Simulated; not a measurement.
All numbers below come from an electronic-structure code, DFT PBE, scalar-relativistic, plane waves, PAW. Cutoff 420 eV, Γ-centred meshes of about 0.25 Å⁻¹ or finer for metals and 0.3 Å⁻¹ for insulators (2π included), Gaussian smearing. No spin polarisation.

All energies are static (0 K, no zero-point motion).

Compare these two cells of AlRu5, each relaxed at this level.

A.

```cif
data_structure
_symmetry_space_group_name_H-M 'P4/mmm'
_symmetry_Int_Tables_number 123
_cell_length_a 2.7460
_cell_length_b 2.7460
_cell_length_c 10.9947
_cell_angle_alpha 90.000
_cell_angle_beta 90.000
_cell_angle_gamma 90.000
_cell_volume 82.91
loop_
_atom_site_label
_atom_site_type_symbol
_atom_site_symmetry_multiplicity
_atom_site_Wyckoff_symbol
_atom_site_fract_x
_atom_site_fract_y
_atom_site_fract_z
_atom_site_occupancy
Al1 Al 1 a 0.00000 0.00000 0.00000 1
Ru1 Ru 2 h 0.50000 0.50000 0.16302 1
Ru2 Ru 2 g 0.00000 0.00000 0.32677 1
Ru3 Ru 1 d 0.50000 0.50000 0.50000 1
```

B.

```cif
data_structure
_symmetry_space_group_name_H-M 'P-6m2'
_symmetry_Int_Tables_number 187
_cell_length_a 2.7503
_cell_length_b 2.7503
_cell_length_c 12.6732
_cell_angle_alpha 90.000
_cell_angle_beta 90.000
_cell_angle_gamma 120.000
_cell_volume 83.02
loop_
_atom_site_label
_atom_site_type_symbol
_atom_site_symmetry_multiplicity
_atom_site_Wyckoff_symbol
_atom_site_fract_x
_atom_site_fract_y
_atom_site_fract_z
_atom_site_occupancy
Al1 Al 1 a 0.00000 0.00000 0.00000 1
Ru1 Ru 2 h 0.33333 0.66667 0.16501 1
Ru2 Ru 2 g 0.00000 0.00000 0.33226 1
Ru3 Ru 1 d 0.33333 0.66667 0.50000 1
```

Question: Which would you expect to be lower, and how large is the difference?

Answer: B is lower, by 39 meV/atom. A has Al and Ru ordered on fcc sites, space group P4/mmm (No. 123), 13.8 Å³/atom and no gap on its mesh; B has Al and Ru ordered on hcp sites, space group P-6m2 (No. 187), 13.8 Å³/atom and no gap. In A, around Al lie 8 Ru at 2.64 Å and 4 Al at 2.75 Å; Ru on a site of symmetry 4mm has 4 Al at 2.64 Å and 8 Ru at 2.65–2.75 Å; around Ru on a second site of symmetry 4mm lie 12 Ru at 2.65–2.75 Å; 1 more site not described. In B, around Al lie 6 Ru at 2.63 Å and 6 Al at 2.75 Å; around Ru on a site of symmetry 3m lie 3 Al at 2.63 Å and 9 Ru at 2.65–2.75 Å; Ru on a second site of symmetry 3m has 12 Ru at 2.65–2.75 Å; 1 more site not described. Both come from trial cells of a structure search.

Trial moments fell under 0.15 μB along the way in P4/mmm and P-6m2; another start might hold them. With atoms moved at random, A and B came back.

Wall-clock times, where recorded: PBE single point (2 runs, 6 atoms), 9.2 to 9.7 s each on one thread; PBE cell relaxation (2 runs, 6 atoms), 35 to 53 s each on one thread; PBE phonon run, 8.1 min on 3 threads. They ran on Intel Xeon 6975P-C (Granite Rapids). Launch command of the longest: `dft run input.yaml --threads 3 --pin off --max-ram 7680MiB --backend cpu --events-out ev --progress --plain --runs-dir out`. This isn't a like-for-like benchmark. The hosts were shared, and the program was a development build.
